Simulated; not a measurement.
Structure search: one Ga4As3P candidate

Method: DFT PBE, scalar-relativistic, plane waves, PAW. Cutoff 420 eV, Gaussian smearing, Γ-centred meshes. Cell and atoms relax first on a coarse mesh, the cell is then made exact in the group found at 0.06 to 0.08 Å, and last on a converged mesh; the steps can't lower the symmetry of their start. No spin polarisation.

The guess for Ga4As3P was made by a generator: species swapped into a database cell of Zn3CdSe4 (P-43m, No. 215), with As on the Zn sites, P on the Cd sites and Ga on the Se sites. Lengths were set from tabulated atomic sizes, so they are only a guess.

```yaml
crystal:
  lattice:
    - [5.61501, 0.00000, 0.00000]
    - [0.00000, 5.61501, 0.00000]
    - [0.00000, 0.00000, 5.61501]
  atoms:
    - { symbol: Ga, position: [0.73850, 0.73850, 0.26150] }
    - { symbol: Ga, position: [0.73850, 0.26150, 0.73850] }
    - { symbol: Ga, position: [0.26150, 0.73850, 0.73850] }
    - { symbol: Ga, position: [0.26150, 0.26150, 0.26150] }
    - { symbol: P, position: [0.00000, 0.00000, 0.00000] }
    - { symbol: As, position: [0.00000, 0.50000, 0.50000] }
    - { symbol: As, position: [0.50000, 0.50000, 0.00000] }
    - { symbol: As, position: [0.50000, 0.00000, 0.50000] }
```

The zero of energy is the elements' standard structures at the same level; no fitted shifts are applied. The references include black phosphorus.

Question: Where does the relaxation end?

Answer: The symmetry stays P-43m (No. 215). The volume per atom grows by 3.8 %, from 22.1 to 23.0 Å³. The shortest distance goes from 2.40 Å (Ga–As) to 2.42 Å (Ga–P). Conventional cell: a = 5.684 Å. Ga is surrounded by 1 P at 2.42 Å and 3 As at 2.48 Å; P is surrounded by 4 Ga at 2.42 Å; around As lie 4 Ga at 2.48 Å.

```cif
data_structure
_symmetry_space_group_name_H-M 'P-43m'
_symmetry_Int_Tables_number 215
_cell_length_a 5.6844
_cell_length_b 5.6844
_cell_length_c 5.6844
_cell_angle_alpha 90.000
_cell_angle_beta 90.000
_cell_angle_gamma 90.000
_cell_volume 183.67
loop_
_atom_site_label
_atom_site_type_symbol
_atom_site_symmetry_multiplicity
_atom_site_Wyckoff_symbol
_atom_site_fract_x
_atom_site_fract_y
_atom_site_fract_z
_atom_site_occupancy
Ga1 Ga 4 e 0.75467 0.75467 0.24533 1
P1 P 1 a 0.00000 0.00000 0.00000 1
As1 As 3 c 0.00000 0.50000 0.50000 1
```

Question: How does it come out in energy, and is it a metal?

Answer: The formation energy is −0.366 eV/atom and the gap on the 6×6×6 mesh of the 8-atom cell is 0.48 eV.

It lies below the elements, which doesn't yet make it stable against other compounds or structures.

The last run used Gaussian smearing of 0.02 eV. Kohn–Sham gaps at this level usually fall short of measured ones. The reference forms of As and P are held partly by dispersion forces, which this level lacks. A later test with randomly moved atoms came back to the same energy, though modes that don't fit the test's cell weren't probed.

Cost: of two of the runs behind this (PBE cell relaxation; inputs of 8 atoms), the shorter took 19 s of wall time and the longer 61 s, on one thread of Intel Xeon Platinum 8259CL (Skylake/Cascade Lake). Launch command: `dft run input.yaml --threads 1 --pin off --max-ram 2560MiB --backend cpu --events-out ev --progress --plain --runs-dir out`. The hosts were shared, and the program was a development build.
